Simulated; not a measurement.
An input:

```yaml
crystal:
  lattice:
    - [0.0, 2.1753977852, 2.1753977852]
    - [2.1753977852, 0.0, 2.1753977852]
    - [2.1753977852, 2.1753977852, 0.0]
  atoms:
    - { symbol: Ta, position: [0.0, 0.0, 0.0] }
hamiltonian:
  xc: revpbe
  pseudopotentials:
    kind: paw
    paw:
      Ta: "pseudopotentials/Ta.paw"
basis:
  ecutwfc: 420
  fft_grid_basis: typed
kpoints:
  mp_grid: { grid: [14, 14, 14], shift: [0, 0, 0] }
magnetization:
  spin_polarized: false
scf:
  occupations: { method: fermi_dirac, width: 0.1 }
  lower_state_search: "off"
output:
  stress: true
  write_density: true
  write_potential: true
  elf: true
  volumetric_format: npy
```

and its output:

```
Engine: dft, aarch64-unknown-linux-gnu
Pseudopotentials: kind: paw
Pseudopotential: Ta, paw, valence charge 13, recommended cutoff 420 eV (normal) 
Functional definition: revPBE
  parameter kappa = 1.245
  parameter beta = 0.06672455060314922
  exchange = pbe_x(kappa = kappa, mu = beta*pi^2/3)
  correlation = pbe_c(beta = beta)
Crystal: 1 atoms, lattice volume = 20.590 Å³
Basis set: ecut = 420 eV, 411 PW (Γ)
Bands: 11, of which v1, the nominal top of the filled ones, is band 7 counted from 1 (6 counted from 0)
Symmetry: 48 space group operations
Space group: Fm-3m (ITA 225), of the structure as read, at distance tolerance 2.7e-5 Å
k-points: 104 of 2744
Non-local potential: Ta, projectors of the file, l = 0: 3, l = 1: 2, l = 2: 2, l = 3: 1
PAW form: soft (Blöchl's): semilocal exchange-correlation on the pseudo side does not see the compensation charge
PAW frozen core: Ta, regenerated for the run's functional, and the local potential with it (the file was generated under x = pbe(κ = 0.804, μ = 0.2195149727645171), c = pbe(β = 0.06672455060314922))
PAW one-centre angular grid: Ta, 590 points (default); XC on 64 Gauss nodes
Initial density: superposition of atomic densities (neutral atoms: chi_scale 0, normalization atom), corrected by the library's trained network
Initial wavefunctions: pseudopotential atomic-orbital guess
Functional: x = revpbe(κ = 1.245, μ = 0.2195149727645171), c = pbe(β = 0.06672455060314922)
SCF iter   1: F=—  HF=-9940.913263 eV  |F-HF|=—  |Δ(HF+E_count)|=         —  Δρ=3.64e-3  dr2=1.72e-3  ethr=1.77e-3  ⟨swp⟩=5.2  Hψ=6395  notcnv=0
SCF iter   2: F=—  HF=-9940.913487 eV  |F-HF|=—  |Δ(HF+E_count)|=   2.24e-4  Δρ=2.45e-3  dr2=8.15e-4  ethr=1.33e-5  ⟨swp⟩=2.0  Hψ=2220  notcnv=0
SCF iter   3: F=—  HF=-9940.913616 eV  |F-HF|=—  |Δ(HF+E_count)|=   1.28e-4  Δρ=4.45e-4  dr2=1.21e-5  ethr=6.27e-6  ⟨swp⟩=2.5  Hψ=1564  notcnv=0
SCF iter   4: F=—  HF=-9940.913613 eV  |F-HF|=—  |Δ(HF+E_count)|=   2.36e-6  Δρ=2.04e-4  dr2=2.45e-6  ethr=9.31e-8  ⟨swp⟩=2.1  Hψ=1791  notcnv=0
SCF iter   5: F=—  HF=-9940.913614 eV  |F-HF|=—  |Δ(HF+E_count)|=   1.14e-6  Δρ=4.26e-5  dr2=2.27e-7  ethr=1.88e-8  ⟨swp⟩=2.7  Hψ=1692  notcnv=0
SCF iter   6: F=-9940.913614 eV  HF=-9940.913614 eV  |F-HF|=5.43e-9  |Δ(HF+E_count)|=   5.49e-8  Δρ=1.26e-5  dr2=1.32e-8  ethr=7.69e-10  ⟨swp⟩=8.6  Hψ=6206  notcnv=0
SCF 1 converged in 6 iterations: F = -9940.913614 eV  dr2 = 1.32e-8
SCF converged after 6 iterations
Free energy (F): -9940.913614 eV
Harris-Foulkes:  -9940.913614 eV  (|F-HF|=5.43e-9)
Internal energy: -9940.868463 eV  (E = F + TS)
E sigma→0 (E₀):  -9940.891038 eV
Entropy (-TS):   -0.045152 eV (-45.152 meV/atom)
Fermi energy:    16.386840 eV
--- Per-component energies (eV) ---
  E_band       = -139.019233
  E_kinetic    = 361.769354
  E_local      = -622.393473  (includes V_loc(G=0)·N_el)
  E_nonlocal   = 12.639353
  E_hartree    = 211.075489
  E_xc         = -217.181197
  E_vxc        = -201.900733  (∫ρ·V_xc dr)
  E_paw        = -8404.528364  (= ΣΔE_a)
  E_vpaw       = -111.285779  (= ΣTr[D̂ρ^β])
  E_aug_tail   = 0.000155  (compensation charges beyond the density's cutoff)
  E_ewald      = -1282.230510
  E_core_change = -0.019271  (= ΣΔE_core)
  E_smearing   = -0.045152  (= −TS)
  E_closure    = 0.000000  (closes the sum)
  Σ components = -9940.913614   (vs F -9940.913614, Δ=0.00e0)
--- Stress (GPa, compression-positive) ---
      -12.206155       0.000000      -0.000000
        0.000000     -12.206155       0.000000
       -0.000000      -0.000000     -12.206155
  P = ⅓ Tr σ = -12.2062 GPa (-122.062 kbar)
--- Band table (eV; the first three rows and the last of 104) ---
  k-point 0: bands = ["-51.4748", "-17.5566", "-17.5566", "-17.5566", "8.6538", "16.8480", "16.8480", "16.8480", "19.5012", "19.5012", "28.2669"]
  k-point 1: bands = ["-51.4720", "-17.5951", "-17.5617", "-17.5617", "8.8362", "16.6921", "16.9341", "16.9341", "19.4224", "19.4224", "28.6411"]
  k-point 2: bands = ["-51.4640", "-17.7017", "-17.5758", "-17.5758", "9.3579", "16.3146", "17.1327", "17.1327", "19.2852", "19.2852", "29.4916"]
  k-point 103: bands = ["-51.3985", "-18.0884", "-17.9938", "-17.8340", "13.8397", "14.8334", "15.8240", "18.3797", "22.1274", "25.0200", "25.1915"]
```

Run time: the revPBE equation of state behind this took 1.3 s (wall time) on 2 threads of Arm Neoverse V2. The host was shared, so the time is rough. The program was a development build.
